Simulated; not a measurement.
Calculated electric field gradients for WO3

The cell is a COD entry whose atoms were relaxed with PBE, the cell held.

Space group P2_1/c (No. 14); a = 5.2610, b = 5.1280, c = 7.6500 Å, β = 92.05°.

```
site  Wyckoff  site symmetry       x       y       z
   W       4e              1  0.2550  0.2630  0.2863
  O5       4e              1  0.9584  0.0443  0.2083
  O9       4e              1  0.4494  0.9542  0.2084
 O13       4e              1  0.2519  0.3343  0.0077
```

One atom of each set is listed.

Method: Kohn–Sham DFT, r2SCAN, plane waves and PAW, scalar-relativistic, 500 eV cutoff, Γ-centred 4×4×3 k-points, Fermi–Dirac smearing 0.02 eV.

C_Q = eQV_zz/h, which is 24.18 MHz for Q = 1 b and V_zz = 10²¹ V/m²; η = (V_xx − V_yy)/V_zz.

O-17: I = 5/2, Q = -25.58 mb. Nuclear quadrupole moments: year-2017 set (Pyykkö).

**Question.** Give the quadrupolar parameters of the distinct sites.

**Answer.** 

| site | atoms | first shell | V_xx, V_yy, V_zz (10²¹ V/m²) | η | C_Q (MHz) |
| --- | --- | --- | --- | --- | --- |
| W | 4 | 6 O at 1.77–2.16 Å | -4.88, -10.35, 15.22 | 0.36 | – |
| O5 | 4 | 2 W at 1.83–2.00 Å, angle 156° | -1.24, -2.86, 4.09 | 0.40 | -2.53 |
| O9 | 4 | 2 W at 1.84–1.99 Å, angle 150° | -2.03, -2.52, 4.55 | 0.11 | -2.81 |
| O13 | 4 | 2 W at 1.77–2.16 Å, angle 154° | -1.09, -1.54, 2.64 | 0.17 | -1.63 |

At O5 V_zz points along the shorter of its two bonds, to W (within 9°). At O13 V_zz points along the longer of its two bonds, to W (within 7°).

W has no stable isotope with a ground-state quadrupole moment in the table, so no C_Q is given.

The largest force is 0.5 eV/Å, so the atoms aren't at the calculated equilibrium and relaxing them would move these values. Without spin–orbit coupling the gradients at and beside W can be off by some per cent, at some sites by more.

The run behind this (16 atoms in its input) took 56 s on one thread of Arm Neoverse V2. The command was `dft run input.yaml --threads 1 --pin off --max-ram 3072MiB --backend cpu --events-out ev --progress --plain --runs-dir out`. The host was shared, and the program was a development build.
